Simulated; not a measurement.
Computed with an electronic-structure code, DFT PBE, scalar-relativistic, plane waves, PAW. All cells share a 420 eV cutoff and Γ-centred k meshes spaced at most about 0.3 Å⁻¹ (about 0.25 or finer for metals, 2π included). No spin polarisation.

The zero of energy is the elements' standard structures at the same level (O₂ as a molecule); no fitted shifts are applied.

All energies are static (0 K, no zero-point motion). Larger cells and other orderings weren't all tried, so the list isn't exhaustive. No dispersion correction is applied, so the spacing and binding between layers, chains or molecules are poorly described.

A search for B₂O gave 7 distinct relaxed structures, 1 of them from databases. Coordination counts O atoms around B (those within 1.25 times the shortest such distance or 1.15 times the sum of covalent radii, 1.27 where that leaves under three; a plus sign parts nearer from farther groups; the shortest distance is added where it exceeds 1.18 times the sum of covalent radii). Cells relaxed within their symmetry can be saddle points.

Task: Which structure of B₂O came out lowest?

Result: The one with space group Fmmm (No. 69), reached from: BRh2 type (Pnma), changed on relaxing. It has a = 2.960 Å, b = 4.856 Å, c = 7.253 Å, 8.7 Å³/atom, no gap on the mesh. Around B lie 1 O at 1.35 Å and 2 B at 1.75 Å; around O lie 2 B at 1.35 Å. Its energy over the elements is −0.77 eV/atom. A negative formation energy is needed for stability but isn't enough: competing phases decide. The Crystallography Open Database (COD) lists a cell that the form in P-3m1 (No. 164) matches; that form lies 300 meV/atom higher at this level. A margin this large points to a phase of high pressure or temperature, a composition off the formula, a faulty entry or an error of the functional.

```
B O
1.0
     0.00000    2.42793    3.62644
     1.47985    0.00000    3.62644
     1.47985    2.42793    0.00000
B O
2 1
Direct
  0.68561 0.68561 0.31439
  0.31439 0.31439 0.68561
  0.50000 0.50000 0.50000
```

Task: How much higher is the R-3m structure with 6.7 Å³/atom and coordination B 3 from 1.9 Å (reached from: anti-cadmium chloride type (R-3m))?

Result: 1.56 eV/atom. It has the anti-cadmium chloride type. It has no gap on its mesh. It holds B–B nets (shortest 1.85 Å).

Task: How much higher is the I4/mmm structure with 6.5 Å³/atom and coordination B 4+1 from 2.1 Å (reached from: Ti2Pd type (I4/mmm))?

Result: 2.06 eV/atom. It has no gap on its mesh. It holds B–B nets (shortest 1.90 Å).

Some types were kept out of the candidates beforehand, so the set may lack a known form.
